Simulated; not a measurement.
Method: DFT PBE, scalar-relativistic, plane waves, PAW. All cells share a 420 eV cutoff and Γ-centred k meshes spaced at most about 0.3 Å⁻¹ (about 0.25 or finer for metals, 2π included). No spin polarisation.

These are static total energies at zero pressure.

Compare these two cells of Co₂W₃, each relaxed at this level.

A.

Space group P6_3/mmc (No. 194). a = 2.738 Å, b = 2.738 Å, c = 21.947 Å, α = 90.00°, β = 90.00°, γ = 120.00°
```
atom  site  symmetry       x       y       z
  Co    4f       3m.  0.3333  0.6667  0.0440
   W    4f       3m.  0.3333  0.6667  0.8639
   W    2c      -6m2  0.3333  0.6667  0.2500
```

B.

Space group I4/mmm (No. 139). a = 2.673 Å, b = 2.673 Å, c = 19.284 Å, α = 90.00°, β = 90.00°, γ = 90.00°
```
atom  site  symmetry       x       y       z
  Co    4e       4mm  0.5000  0.5000  0.4044
   W    4e       4mm  0.0000  0.0000  0.3094
   W    2b     4/mmm  0.5000  0.5000  0.0000
```

Question: Which is lower in energy, and by how much?

Answer: B is lower, by 296 meV/atom. A has Co and W ordered on hcp sites, space group P6_3/mmc (No. 194), 14.3 Å³/atom and no gap on its mesh; B has Co and W ordered on fcc sites, space group I4/mmm (No. 139), 13.8 Å³/atom and no gap. Counting all near atoms (those within 1.25 times the shortest distance at each site; a plus sign parts nearer from farther groups; a slash parts the counts of unlike sites), A has Co 12, W 12 and B has Co 12, W 12/8+4. The denser one is the lower, and pressure would at first widen the difference. Even the lower one lies +0.07 eV/atom against the reference forms of the elements (uncorrected), so neither is stable at this level. Both come from invented guesses. Shaken at random and relaxed again, B came back.

Spin–orbit coupling, which can matter for W, is left out. Cells without such a test can be saddle points.
